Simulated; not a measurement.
Calculation for Ca (triangular monolayer): DFT, PBE, PAW with the program's default frozen-core files, scalar-relativistic. This run: cell and atoms relaxed in the plane.

The start is a guessed cell of a prototype that needn't be stable.

Command: `dft run input.yaml --threads 2 --pin off --max-ram 4096MiB --backend cpu --events-out ev --progress --plain --runs-dir out` It took 12 s on 2 threads of Intel(R) Xeon(R) Platinum 8488C (Sapphire Rapids), on a shared host, peak memory 0.53 GiB.

```yaml
crystal:
  lattice:
    - [3.52, 0.0, 0.0]
    - [-1.76, 3.0484094213, 0.0]
    - [0.0, 0.0, 22.0]
  atoms:
    - { symbol: Ca, position: [0.0, 0.0, 0.5] }
  periodic: [true, true, false]
kpoints:
  mp_grid: { grid: [15, 15, 1] }
scf:
  occupations: { method: fermi_dirac, width: 0.05 }
hamiltonian:
  xc: pbe
  pseudopotentials: { kind: paw }
output:
  forces: true
  stress: true
relax:
  f_tol: 0.01
  max_steps: 60
  cell: {}
```

Output:

```
Warning: crystal.periodic: the lattice vector that does not repeat stood 0.000° off the slab's normal, 22.000 Å along it as the deck builds it. The run solves the slab on a vector along the normal, 23.800 Å long, with every atom where it was (on the deck's vector they left 22.00 Å outside them, and the widest stretch free of ions among them is 0.00 Å). A fractional position that the run reports is one of the run's cell, which starts as this one, and not of the deck's: it goes into a deck with that cell's vectors. The slab on that cell runs as it stands in a deck that lists each atom with its symbol and moment, types crystal.periodic and leaves out crystal.checkpoint, crystal.saddle_side, crystal.structure_sha256, crystal.space_group, crystal.setting, crystal.reduce_to_primitive, crystal.supercell, crystal.defects and each atom's wyckoff. Where those keys changed the vectors of the plane, lay the indices of each lattice_plane and lattice_line anew on these rows. Along the normal they count this vector already. An outside_sphere can name other atoms there (type this run's as sites). In the order of the run's atom list the slab is: crystal.lattice: [[3.52, 0.0, 0.0], [-1.76, 3.0484094213, 0.0], [0.0, -0.0, 23.8]]; position: [0.0, 0.0, 0.46218487394957986];
crystal.periodic: the lattice vector that does not repeat stood 0.000° off the slab's normal, 22.000 Å along it as the deck builds it. The run solves the slab on a vector along the normal, 23.800 Å long, with every atom where it was (on the deck's vector they left 22.00 Å outside them, and the widest stretch free of ions among them is 0.00 Å). A fractional position that the run reports is one of the run's cell, which starts as this one, and not of the deck's: it goes into a deck with that cell's vectors. The slab on that cell runs as it stands in a deck that lists each atom with its symbol and moment, types crystal.periodic and leaves out crystal.checkpoint, crystal.saddle_side, crystal.structure_sha256, crystal.space_group, crystal.setting, crystal.reduce_to_primitive, crystal.supercell, crystal.defects and each atom's wyckoff. Where those keys changed the vectors of the plane, lay the indices of each lattice_plane and lattice_line anew on these rows. Along the normal they count this vector already. An outside_sphere can name other atoms there (type this run's as sites). In the order of the run's atom list the slab is: crystal.lattice: [[3.52, 0.0, 0.0], [-1.76, 3.0484094213, 0.0], [0.0, -0.0, 23.8]]; position: [0.0, 0.0, 0.46218487394957986];
Engine: dft
Pseudopotentials: kind: paw
Pseudopotential: Ca, paw, valence charge 10, recommended cutoff 420 eV (normal), Ca.paw
Functional definition: PBE
  parameter kappa = 0.804
  parameter beta = 0.06672455060314922
  exchange = pbe_x(kappa = kappa, mu = beta*pi^2/3)
  correlation = pbe_c(beta = beta)
Crystal: 1 atoms, lattice volume = 255.384 Å³
Basis set: ecut = 420 eV, 4957 PW (Γ), exchange–correlation on 48×48×320 points (8 copies of the dense FFT grid, shifted against one another)
Bands: 9, of which v1, the nominal top of the filled ones, is band 5 counted from 1 (4 counted from 0)
Symmetry: 24 space group operations
Space group: P6/mmm (ITA 191), of the structure as read, at distance tolerance 6.3e-5 Å
k-points: 27 of 225
Non-local potential: Ca, projectors of the file, l = 0: 3, l = 1: 2, l = 2: 2
PAW form: soft (Blöchl's): semilocal exchange-correlation on the pseudo side does not see the compensation charge
PAW one-centre angular grid: Ca, 110 points (default); XC on 64 Gauss nodes
Initial density: superposition of atomic densities (neutral atoms: chi_scale 0, normalization atom), corrected by the library's trained network
Initial wavefunctions: pseudopotential atomic-orbital guess
Functional: x = pbe(κ = 0.804, μ = 0.2195149727645171), c = pbe(β = 0.06672455060314922)
SCF iter   1: F=—  HF=-1815.952446 eV  |F-HF|=—  |Δ(HF+E_count)|=         —  Δρ=1.72e-3  dr2=5.56e-2  ethr=1.77e-3  ⟨swp⟩=13.5  Hψ=3311  notcnv=0
preconditioner: auto → LDOS  [metal: Δε(μ)=0.040 eV  Ē_g=2.792 eV  σ=0.050 eV  W_gap=0.19  n_scr=12 (ndim 8)  ℏωp=3.3 eV  f_vac=0.746  D(μ)=1.86/eV (n_scr^D=8)  β→1.0]
SCF iter   2: F=—  HF=-1815.945246 eV  |F-HF|=—  |Δ(HF+E_count)|=   7.20e-3  Δρ=7.53e-4  dr2=3.21e-3  ethr=5.56e-4  ⟨swp⟩=2.5  Hψ=586  notcnv=0
SCF iter   3: F=—  HF=-1815.946255 eV  |F-HF|=—  |Δ(HF+E_count)|=   1.01e-3  Δρ=3.38e-4  dr2=1.50e-3  ethr=3.21e-5  ⟨swp⟩=3.4  Hψ=550  notcnv=0
SCF iter   4: F=—  HF=-1815.946160 eV  |F-HF|=—  |Δ(HF+E_count)|=   9.54e-5  Δρ=1.90e-4  dr2=1.23e-4  ethr=1.50e-5  ⟨swp⟩=2.7  Hψ=441  notcnv=0
SCF iter   5: F=—  HF=-1815.946202 eV  |F-HF|=—  |Δ(HF+E_count)|=   4.19e-5  Δρ=4.50e-5  dr2=7.14e-6  ethr=1.23e-6  ⟨swp⟩=2.4  Hψ=422  notcnv=0
SCF iter   6: F=—  HF=-1815.946218 eV  |F-HF|=—  |Δ(HF+E_count)|=   1.63e-5  Δρ=9.39e-6  dr2=2.74e-7  ethr=7.14e-8  ⟨swp⟩=3.0  Hψ=396  notcnv=0
SCF iter   7: F=-1815.946218 eV  HF=-1815.946218 eV  |F-HF|=1.12e-8  |Δ(HF+E_count)|=   6.59e-8  Δρ=1.70e-6  dr2=1.76e-8  ethr=1.00e-9  ⟨swp⟩=5.7  Hψ=872  notcnv=0
SCF 1 converged in 7 iterations: F = -1815.946218 eV  dr2 = 1.76e-8
  greatest PAW one-centre occupation: 0.996 electrons in one spin orbital (limit 2), on the Ca atom at site 0 (counted from 0), in its partial waves of l = 0
relax step   1: F+E_penalty+E_count = -1815.94621804 eV  Δ(F+E_penalty+E_count) = +0.000e0 eV  max|allowed force component| = 0.000e0 eV/Å  Δτ_max = 0.0000 Å  P = +2.432 N/m  Ω = 255.384 Å³  fix = [c, alpha, beta]  reactions: c +0.000 N/m  (7 SCF iters, dr2 threshold 1.00e-7 eV, accepted)
Crystal: 1 atoms, lattice volume = 268.735 Å³
Basis set: ecut = 420 eV, 5179 PW (Γ), exchange–correlation on 48×48×320 points (8 copies of the dense FFT grid, shifted against one another)
Initial density: handed on by an earlier stage of this run
Initial wavefunctions: those handed on with the density
iter 1 solved again at ethr=5.25e-5 eV; its pass at ethr=3.10e-3 eV (dr2=5.25e-3 eV) is discarded
SCF iter   1: F=—  HF=-1816.018087 eV  |F-HF|=—  |Δ(HF+E_count)|=         —  Δρ=6.80e-4  dr2=5.36e-3  ethr=5.25e-5  ⟨swp⟩=2.4  Hψ=3038  notcnv=0
preconditioner: auto → LDOS  [metal: Δε(μ)=0.094 eV  Ē_g=2.757 eV  σ=0.050 eV  W_gap=0.44  n_scr=10 (ndim 8)  ℏωp=3.2 eV  f_vac=0.731  D(μ)=1.46/eV (n_scr^D=6)  β→1.0]
SCF iter   2: F=—  HF=-1816.016792 eV  |F-HF|=—  |Δ(HF+E_count)|=   1.30e-3  Δρ=2.95e-4  dr2=3.20e-4  ethr=5.25e-5  ⟨swp⟩=2.3  Hψ=395  notcnv=0
SCF iter   3: F=—  HF=-1816.016842 eV  |F-HF|=—  |Δ(HF+E_count)|=   4.99e-5  Δρ=5.21e-5  dr2=4.21e-5  ethr=3.20e-6  ⟨swp⟩=2.1  Hψ=395  notcnv=0
SCF iter   4: F=—  HF=-1816.016854 eV  |F-HF|=—  |Δ(HF+E_count)|=   1.26e-5  Δρ=1.54e-5  dr2=4.07e-6  ethr=4.21e-7  ⟨swp⟩=2.0  Hψ=318  notcnv=0
SCF iter   5: F=—  HF=-1816.016855 eV  |F-HF|=—  |Δ(HF+E_count)|=   1.96e-7  Δρ=9.44e-6  dr2=3.11e-7  ethr=4.07e-8  ⟨swp⟩=2.1  Hψ=289  notcnv=0
SCF iter   6: F=-1816.016855 eV  HF=-1816.016855 eV  |F-HF|=3.25e-8  |Δ(HF+E_count)|=   3.22e-8  Δρ=6.26e-6  dr2=8.20e-8  ethr=1.00e-9  ⟨swp⟩=5.4  Hψ=869  notcnv=0
SCF 2 converged in 6 iterations: F = -1816.016855 eV  dr2 = 8.20e-8
relax step   2: F+E_penalty+E_count = -1816.01685455 eV  Δ(F+E_penalty+E_count) = -7.064e-2 eV  max|allowed force component| = 0.000e0 eV/Å  Δτ_max = 0.0000 Å  P = +1.627 N/m  Ω = 268.735 Å³  energy of the carried Pulay correction = -7.564e-5 eV  fix = [c, alpha, beta]  reactions: c +0.000 N/m  (6 SCF iters, dr2 threshold 1.00e-7 eV, accepted)
[... lines left out ...]
preconditioner: auto → LDOS  [metal: Δε(μ)=0.024 eV  Ē_g=2.598 eV  σ=0.050 eV  W_gap=0.12  n_scr=10 (ndim 8)  ℏωp=3.0 eV  f_vac=0.731  D(μ)=1.53/eV (n_scr^D=6)  β→1.0]
SCF iter   2: F=—  HF=-1816.090520 eV  |F-HF|=—  |Δ(HF+E_count)|=   2.13e-5  Δρ=8.42e-6  dr2=1.58e-7  ethr=1.00e-8  ⟨swp⟩=3.3  Hψ=533  notcnv=0
SCF iter   3: F=—  HF=-1816.090520 eV  |F-HF|=—  |Δ(HF+E_count)|=   3.68e-8  Δρ=1.79e-6  dr2=1.52e-8  ethr=1.58e-9  ⟨swp⟩=2.8  Hψ=408  notcnv=0
SCF iter   4: F=—  HF=-1816.090520 eV  |F-HF|=—  |Δ(HF+E_count)|=  8.69e-10  Δρ=3.33e-7  dr2=3.73e-10  ethr=1.52e-10  ⟨swp⟩=2.4  Hψ=401  notcnv=0
SCF iter   5: F=—  HF=-1816.090520 eV  |F-HF|=—  |Δ(HF+E_count)|=  2.93e-10  Δρ=1.06e-7  dr2=6.99e-11  ethr=3.73e-12  ⟨swp⟩=2.6  Hψ=423  notcnv=0
SCF iter   6: F=-1816.090520 eV  HF=-1816.090520 eV  |F-HF|=1.02e-11  |Δ(HF+E_count)|=  1.39e-10  Δρ=2.24e-8  dr2=4.08e-12  ethr=1.00e-12  ⟨swp⟩=5.8  Hψ=1239  notcnv=0
SCF 6 converged in 6 iterations: F = -1816.090520 eV  dr2 = 4.08e-12
relax step   6: F+E_penalty+E_count = -1816.09051969 eV  Δ(F+E_penalty+E_count) = -4.691e-4 eV  max|allowed force component| = 0.000e0 eV/Å  Δτ_max = 0.0000 Å  P = +0.022 N/m  Ω = 306.582 Å³  fix = [c, alpha, beta]  reactions: c +0.000 N/m  stress off target by 2.20e-2 N/m on what of the cell is left free  SCF on the basis re-selected at this cell (its energy is not comparable with the rows above)  (6 SCF iters)
basis re-selected at this cell: Δ(F+E_penalty+E_count) = -4.691e-4 eV, ΔP = +0.007 N/m vs the last step (what re-selecting the basis moved, of the pressure what is left beyond the Pulay correction that the steps carried, after the strain that the cell walked since its last selection, with what the two solves' SCF thresholds leave and, on support functions, any second-order correction that the steps lacked; it is no measure of the basis error at this ecutwfc). The dense FFT grid was sized anew with the basis: this SCF ran on 27×27×160 points, the steps before it on 24×24×160, so part of this shift can come from that change (see relax.cell in the input reference). This SCF's stress stands 2.20e-2 N/m from its target on what of the cell is left free (relax.cell.stress_2d_tol is 5.00e-2 N/m) and its largest allowed force component is 0.00e0 eV/Å (relax.f_tol is 1.00e-2 eV/Å): within both
SCF converged after 6 iterations
Free energy (F): -1816.090520 eV
Harris-Foulkes:  -1816.090520 eV  (|F-HF|=1.02e-11)
Internal energy: -1816.078130 eV  (E = F + TS)
E sigma→0 (E₀):  -1816.084325 eV
Entropy (-TS):   -0.012390 eV (-12.390 meV/atom)
Fermi energy:    -2.879500 eV
--- Per-component energies (eV) ---
  E_band       = -259.988363
  E_kinetic    = 274.324464
  E_local      = -4562.423464  (includes V_loc(G=0)·N_el)
  E_nonlocal   = 63.735067
  E_hartree    = 2098.473061
  E_xc         = -134.951970
  E_vxc        = -168.119667  (∫ρ·V_xc dr)
  E_paw        = -858.199650  (= ΣΔE_a)
  E_vpaw       = -64.450955  (= ΣTr[D̂ρ^β])
  E_aug_tail   = -0.000006  (compensation charges beyond the density's cutoff)
  E_ewald      = 1302.964369
  E_smearing   = -0.012390  (= −TS)
  E_closure    = 0.000000  (closes the sum)
  Σ components = -1816.090520   (vs F -1816.090520, Δ=0.00e0)
--- Forces (eV/Å), atoms counted from 1 ---
  atom   1  Ca     0.00000000     0.00000000     0.00000000
  max |Σ_I F_I| component: 1.84e-30 eV/Å
--- 2D stress c σ (N/m, compression-positive) ---
        0.021982      -0.000000       0.000000
        0.000000       0.021982       0.000000
        0.000000       0.000000       0.000000
  P = ½ c Tr σ = 0.0220 N/m
--- Relaxed structure (5 steps of the walk, 5 accepted, 1 SCFs on fresh bases) ---
  F+E_penalty+E_count = -1816.09051969 eV   max|allowed force component| = 0.000e0 eV/Å   (the final SCF, on the basis selected at the relaxed cell)
  cell:  # Å, volume = 306.5815 Å³
    - [3.856729644945042, 0.0, 0.0]
    - [-1.928364822472521, 3.340025848050945, 0.0]
    - [0.0, 0.0, 23.8]
  atoms:
    - { symbol: Ca, position: [0.0, 0.0, 0.46218487394957986] }
```

Next run, as changes to the input before:

```diff
   lattice:
-    - [3.52, 0.0, 0.0]
-    - [-1.76, 3.0484094213, 0.0]
-    - [0.0, 0.0, 22.0]
+    - [3.856729645, 0.0, 0.0]
+    - [-1.9283648225, 3.340025848, 0.0]
+    - [0.0, 0.0, 16.0]
   atoms:
-  periodic: [true, true, false]
 kpoints:
-  mp_grid: { grid: [15, 15, 1] }
+  mp_grid: { grid: [12, 12, 1] }
+  band_path:
+    path:
+      - [0.0, 0.0, 0.0]
+      - [0.5, 0.0, 0.0]
+      - [0.3333333333, 0.3333333333, 0.0]
+      - [0.0, 0.0, 0.0]
+      - [0.0, 0.0, 0.5]
+      - [0.5, 0.0, 0.5]
+      - [0.3333333333, 0.3333333333, 0.5]
+      - [0.0, 0.0, 0.5]
+      - [0.5, 0.0, 0.5]
+    npoints: 8
 scf:
   stress: true
-relax:
-  f_tol: 0.01
-  max_steps: 60
-  cell: {}
+  eigenvalues: true
+  efg: { contact_densities: true }
+  populations: true
+efield:
+  axis: 3
+  amplitude: 0
+  dipole_correction: true
```

Results part of the output:

```
SCF 1 converged in 6 iterations: F = -1816.087540 eV  dr2 = 8.29e-8
  greatest PAW one-centre occupation: 0.996 electrons in one spin orbital (limit 2), on the Ca atom at site 0 (counted from 0), in its partial waves of l = 0
NSCF: frozen V_eff on 65 k-points
efield: sawtooth ramp at fractional position 0.9500 (kept from the solve that this one continues, or follows in the run), width 0.1000; the density the first Hamiltonian is built on has a dipole p = 0.000 e·Å; the dipole correction subtracts the counter field D = 1.68e-7 V/Å, which shifts the + side's vacuum level by -0.00 eV against the − side's; the planar-averaged density in the ramp window peaks in size at 6.6e-6 e/Å³
SCF converged after 6 iterations
Free energy (F): -1816.087540 eV
Harris-Foulkes:  -1816.087540 eV  (|F-HF|=5.00e-8)
Internal energy: -1816.072315 eV  (E = F + TS)
E sigma→0 (E₀):  -1816.079927 eV
Entropy (-TS):   -0.015225 eV (-15.225 meV/atom)
Fermi energy:    -1.062300 eV
Dipole field:    D = -0.000010 V/Å  (p = -0.000012 e·Å, saw-weighted, corrected)
Work function:   Φ+ = 2.8713 eV   Φ− = 2.8712 eV
Levels:          The Fermi level and band energies are counted from a zero that moves with the ramp; work functions are not
--- Per-component energies (eV) ---
  E_band       = -241.700134
  E_kinetic    = 274.359096
  E_local      = -2274.631845  (includes V_loc(G=0)·N_el)
  E_nonlocal   = 63.739588
  E_hartree    = 963.705150
  E_xc         = -134.958676
  E_vxc        = -168.128648  (∫ρ·V_xc dr)
  E_paw        = -858.201360  (= ΣΔE_a)
  E_vpaw       = -64.452348  (= ΣTr[D̂ρ^β])
  E_aug_tail   = -0.000006  (compensation charges beyond the density's cutoff)
  E_efield     = 0.000000  (sawtooth field / dipole correction)
  E_vefield    = 0.000000  (∫n·V_field dr)
  E_ewald      = 149.915738
  E_smearing   = -0.015225  (= −TS)
  E_closure    = -0.000000  (closes the sum)
  Σ components = -1816.087540   (vs F -1816.087540, Δ=0.00e0)
--- Forces (eV/Å), atoms counted from 1 ---
  atom   1  Ca    -0.00000000     0.00000000     0.00001316
  max |Σ_I F_I| component: 1.32e-5 eV/Å
--- Stress (GPa, compression-positive) ---
        0.012744      -0.000000      -0.000000
       -0.000000       0.012744      -0.000000
       -0.000000      -0.000000       0.000588
  P = ⅓ Tr σ = 0.0087 GPa (0.087 kbar)
--- PAW observables at the nuclei: V_zz in 10²¹ V/m², potentials from the cell's mean, atoms counted from 1 ---
  atom   1  Ca V_zz =    +4.158290   η = 0.0000   by run symmetry: allowed
            electrostatic potential = -2202.530023 V   contact ρ = 41263.640236 e/Å³
--- Band table (eV; the first three rows and the last of 19) ---
  k-point 0: bands = ["-43.8998", "-25.0015", "-24.7465", "-24.7465", "-4.1887", "-1.1779", "-0.2906", "0.8543", "0.8543"]
  k-point 1: bands = ["-43.8991", "-25.0005", "-24.7544", "-24.7484", "-4.0771", "-1.1295", "-0.2229", "0.7425", "0.9332"]
  k-point 2: bands = ["-43.8972", "-24.9977", "-24.7757", "-24.7535", "-3.7499", "-0.9949", "-0.0360", "0.4642", "1.1622"]
  k-point 18: bands = ["-43.8881", "-24.9846", "-24.8275", "-24.8275", "-0.7513", "-0.7513", "0.2211", "0.2211", "0.6968"]
--- Löwdin populations: 1 site ---
  site symbol       q [e]
     0     Ca      9.5374
  spilling = 0.046260 (of n_electrons = 10.000000)
```

Next run (both vectors of the relaxed plane scaled by 1.03), as changes to the input before:

```diff
   lattice:
-    - [3.856729645, 0.0, 0.0]
-    - [-1.9283648225, 3.340025848, 0.0]
+    - [3.9724315343, 0.0, 0.0]
+    - [-1.9862157672, 3.4402266235, 0.0]
   eigenvalues: true
-  efg: { contact_densities: true }
-  populations: true
 efield:
```

Results part of the output:

```
SCF 1 converged in 6 iterations: F = -1816.076938 eV  dr2 = 3.17e-8
  greatest PAW one-centre occupation: 0.996 electrons in one spin orbital (limit 2), on the Ca atom at site 0 (counted from 0), in its partial waves of l = 0
NSCF: frozen V_eff on 65 k-points
efield: sawtooth ramp at fractional position 0.9500 (kept from the solve that this one continues, or follows in the run), width 0.1000; the density the first Hamiltonian is built on has a dipole p = 0.000 e·Å; the dipole correction subtracts the counter field D = 4.00e-7 V/Å, which shifts the + side's vacuum level by -0.00 eV against the − side's; the planar-averaged density in the ramp window peaks in size at 5.8e-6 e/Å³
SCF converged after 6 iterations
Free energy (F): -1816.076938 eV
Harris-Foulkes:  -1816.076938 eV  (|F-HF|=1.63e-8)
Internal energy: -1816.062123 eV  (E = F + TS)
E sigma→0 (E₀):  -1816.069531 eV
Entropy (-TS):   -0.014815 eV (-14.815 meV/atom)
Fermi energy:    -1.077982 eV
Dipole field:    D = -0.000021 V/Å  (p = -0.000025 e·Å, saw-weighted, corrected)
Work function:   Φ+ = 2.7745 eV   Φ− = 2.7742 eV
Levels:          The Fermi level and band energies are counted from a zero that moves with the ramp; work functions are not
--- Per-component energies (eV) ---
  E_band       = -243.064023
  E_kinetic    = 273.767743
  E_local      = -2211.058265  (includes V_loc(G=0)·N_el)
  E_nonlocal   = 63.650739
  E_hartree    = 931.406470
  E_xc         = -134.730228
  E_vxc        = -167.820756  (∫ρ·V_xc dr)
  E_paw        = -858.165993  (= ΣΔE_a)
  E_vpaw       = -64.414849  (= ΣTr[D̂ρ^β])
  E_aug_tail   = -0.000006  (compensation charges beyond the density's cutoff)
  E_efield     = 0.000000  (sawtooth field / dipole correction)
  E_vefield    = 0.000000  (∫n·V_field dr)
  E_ewald      = 119.067418
  E_smearing   = -0.014815  (= −TS)
  E_closure    = -0.000000  (closes the sum)
  Σ components = -1816.076938   (vs F -1816.076938, Δ=0.00e0)
--- Forces (eV/Å), atoms counted from 1 ---
  atom   1  Ca     0.00000000     0.00000000     0.00002656
  max |Σ_I F_I| component: 2.66e-5 eV/Å
--- Stress (GPa, compression-positive) ---
       -0.268432      -0.000000      -0.000000
       -0.000000      -0.268432       0.000000
       -0.000000       0.000000       0.000353
  P = ⅓ Tr σ = -0.1788 GPa (-1.788 kbar)
--- Band table (eV; the first three rows and the last of 19) ---
  k-point 0: bands = ["-44.0734", "-25.1700", "-24.9266", "-24.9266", "-4.1050", "-1.1550", "-0.2942", "0.7338", "0.7338"]
  k-point 1: bands = ["-44.0729", "-25.1693", "-24.9323", "-24.9280", "-4.0011", "-1.1087", "-0.2335", "0.6335", "0.8049"]
  k-point 2: bands = ["-44.0717", "-25.1674", "-24.9477", "-24.9317", "-3.6960", "-0.9796", "-0.0665", "0.3805", "1.0111"]
  k-point 18: bands = ["-44.0657", "-25.1582", "-24.9851", "-24.9851", "-0.7954", "-0.7954", "0.1586", "0.1586", "0.4890"]
```
